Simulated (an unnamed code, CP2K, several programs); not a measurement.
Energy against volume for AlGaN2 as one 4-atom ordering (R-3m) on the rocksalt lattice, at fixed shape and fractional coordinates, computed by several methods (PBE and r2SCAN, where shown, with plane waves in the unnamed code); the cell shown is that of r2SCAN. With free coordinates or axes held, a curve is too stiff, and on another method's shape its minimum isn't the method's own volume. Space group R-3m (No. 166), trigonal; a = 2.921 Å, c = 14.312 Å in the conventional setting, 8.81 Å³ an atom. Al is surrounded by 6 N at 2.04 Å; Ga is surrounded by 6 N at 2.09 Å; N is surrounded by 3 Al at 2.04 Å and 3 Ga at 2.09 Å. Simulation only: spin-unpolarised, and no claim that this is the phase found in nature. Energies count from each curve's lowest point; fits are third-order Birch-Murnaghan.

```
CELL_PARAMETERS angstrom
1.46028 0.84309 4.77069
-1.46028 0.84309 4.77069
0.00000 -1.68618 4.77069
ATOMIC_POSITIONS crystal
Al 0.00000 0.00000 0.00000
Ga 0.50000 0.50000 0.50000
N 0.25340 0.25340 0.25340
N 0.74660 0.74660 0.74660
```

PBE, on the shape of its own relaxed cell:
```tsv
V (Å³/atom)	E (meV/atom)
8.532	26.32
8.805	6.23
9.077	0.00
9.349	5.62
9.621	21.33
```
V₀ = 9.08 Å³ an atom and B₀ = 232 GPa.

Problem. PBE/DZVP (CP2K), on the shape of the cell shown, gives
```csv
V (Å³/atom),E (meV/atom)
7.753,192.95
8.282,63.38
8.810,5.47
9.339,0.00
9.867,32.84
```
What equilibrium volume and bulk modulus follow?

Solution. V₀ = 9.13 Å³ an atom and B₀ = 225 GPa.

light PBE (260 eV and a coarse mesh), on the shape of the cell shown:

| V (Å³/atom) | E (meV/atom) |
| --- | --- |
| 8.105 | 97.23 |
| 8.458 | 17.50 |
| 8.810 | 0.00 |
| 9.163 | 3.33 |
| 9.515 | 30.59 |
| 9.867 | 70.89 |

The points scatter about the fit by more than 0.3 meV an atom, since at so low a cutoff the number of plane waves jumps with the volume, so no fit is quoted.

r2SCAN, on the shape of its own relaxed cell:
```csv
V (Å³/atom),E (meV/atom)
8.282,28.72
8.546,6.80
8.810,0.00
9.074,6.15
9.339,23.34
```
V₀ = 8.81 Å³ an atom and B₀ = 261 GPa.

PBE/SZV (CP2K), on the shape of the cell shown:
```
V (Å³/atom)  E (meV/atom)
      7.753        339.69
      8.282        156.14
      8.810         51.47
      9.339          4.58
      9.867          0.00
```
V₀ = 9.66 Å³ an atom and B₀ = 194 GPa. The lowest point lies at an end of the range, so the fit is barely bracketed.

Wall-clock times with 4 atoms in the input, where recorded: PBE single point in the unnamed code (11 runs), 0.44 to 1.4 s each; r2SCAN single point in the unnamed code (5 runs), 3.3 to 3.5 s each. They ran on 2 threads of Arm Neoverse V1. Each time covers all that its run computed. The hosts were shared, so the times are rough. The unnamed code was a development build.
